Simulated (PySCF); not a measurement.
Molecule: F4C, in a box.

```
CELL_PARAMETERS angstrom
12.00000 0.00000 0.00000
0.00000 11.00000 0.00000
0.00000 0.00000 11.00000
ATOMIC_POSITIONS crystal
F 0.41461 0.48888 0.58900
C 0.48897 0.47811 0.50229
F 0.58629 0.43959 0.53975
F 0.45239 0.41370 0.41715
F 0.50494 0.59275 0.45994
```

The cell isn't the ideal one: atoms moved at random, drawn with an rms of 0.05 Å.

Program: PySCF 2.14.0. Alike in all runs: task atomic charges; potentials or basis 6-31g* (all-electron); no spin polarisation; cell atoms moved at random, drawn with an rms of 0.05 Å; k mesh 1 × 1 × 1; smearing fixed.

Q: Order these runs on this cell by their band gap on the k mesh, lowest first.
A. level PBE
B. level N12; three-centre integrals read from an earlier run's file
C. level wB97X; three-centre integrals read from an earlier run's file; exxdiv ewald

A: A (12.76 eV), B (12.93 eV), C (21.82 eV).

Caveats: this is a molecule in a periodic box at the Γ point, so its band gap is the HOMO-LUMO gap; the basis of atomic orbitals isn't converged, which shifts pressures, moduli and gaps.

Run times: 3 timed runs behind this (inputs of 5 atoms) took 10 to 56 s of wall time each, on 2 threads of Intel Xeon at 2.7 GHz. The hosts were shared with other jobs, which can slow a run.
